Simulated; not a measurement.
Free-standing sheet of GdSBr, relaxed with PBE+U+D3(BJ):

```
Gd S Br
1.0
     3.93775    0.00000    0.00000
    -1.96887    3.41019    0.00000
     0.00000    0.00000   32.00000
Gd S Br
1 1 1
Direct
  0.00000 0.00000 0.50660
  0.33333 0.66667 0.54991
  0.33333 0.66667 0.44349
```

All runs: unnamed code, plane waves and PAW. First level: PBE+U+D3(BJ), scalar-relativistic. Plane waves to 420 eV, a k mesh through Γ of 9×9×1 on the computed 3-atom cell and Gaussian smearing (0.02 eV); U_eff Gd 6.00 eV on the f shells (Löwdin-orthogonalised atomic orbitals); collinear spin with starting moments 7.7 0.0 0.0 μB. No periodic images along c.

* Band gap on the sampled k points: 2.47 eV
* Least direct gap: 2.49 eV (nearly direct)
* Ionisation potential from the Kohn-Sham band edge: 7.43 eV (top face), 6.72 eV (bottom face)
* Electron affinity from the Kohn-Sham band edge: 4.96 eV (top face), 4.25 eV (bottom face)
* Moment: 7.00 μB per cell

(1) What does PBE+U+D3(BJ) with spin-orbit coupling give at the same atoms (9×9×1 mesh, 420 eV, moments along c)?

The easy axis wasn't searched, and levels with spin-orbit coupling depend on the moments' direction.

The sheet is a generated trial structure of the 1H type, which may not exist.

Results:

(1) Band gap on the sampled k points 2.43 eV; least direct gap 2.47 eV; ionisation potential from the Kohn-Sham band edge 7.42 eV (top face), 6.70 eV (bottom face); electron affinity from the Kohn-Sham band edge 4.98 eV (top face), 4.27 eV (bottom face).

Spin-orbit coupling narrows the gap by 0.04 eV: against the vacuum the valence top moves by +0.01 eV and the conduction bottom by -0.03 eV.

Wall-clock times with 3 atoms in the input: PBE+U+D3(BJ) single point, 57 s; PBE+U+D3(BJ) single point with spin-orbit coupling, 4.3 min. They ran on 4 threads of Arm Neoverse V1. Launch command: `dft run input.yaml --threads 4 --pin off --max-ram 10240MiB --backend cpu --events-out ev --progress --plain --runs-dir out`. This isn't a like-for-like benchmark. The hosts were shared, and the program was a development build.
